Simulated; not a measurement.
Runs of the program on TiP. The structure is cubic, space group F-43m (No. 216). The conventional cell has a = 5.551 Å, b = 5.551 Å, c = 5.551 Å, α = 90.00°, β = 90.00°, γ = 90.00°. Ti (site symmetry -43m) has 4 P at 2.40 Å as nearest neighbours. P (site symmetry -43m) is surrounded by 4 Ti at 2.40 Å. The cell was built by a generator and needn't be a form met in nature.

```tsv
task	level	cell	cutoff (eV)	points for each segment of the path	gap on the mesh (eV)	pressure (GPa)
band structure	HSEsol	as given	420	4	none	-3.7
single point	r2SCANh	as given	500	-	none	-1.1
single point	r2SCAN0	as given	500	-	none	(a)
relaxation of cell and atoms	HSEsol	relaxed	420	-	none	0.0
```

Alike in all rows: potentials or basis built-in PAW; no spin polarisation; k mesh 4 × 4 × 4; smearing fermi-dirac 0.05 eV; the mesh is coarse, so values aren't converged.

Fill in the values left out.

(a) -2.1.

Caveats: all runs use coarse meshes; the PAW data sets come from PBE, with cores solved anew for the run's functional, which leaves a small shift of forces and pressure; the thresholds are loose for stress (some runs); the plane-wave basis is chosen anew once the cell has moved, so the energies of steps on either side of that aren't comparable (some runs).

A gap of «none» marks a metal or a gap under the smearing width.

Wall times with 2 atoms in the input: r2SCANh single point, 10 s; r2SCAN0 single point, 13 s; HSEsol cell relaxation, 24 s; HSEsol band structure, 75 s. They ran on 2 threads of Arm Neoverse V1. This isn't a like-for-like benchmark. The hosts were shared with other jobs. The program was a development build.
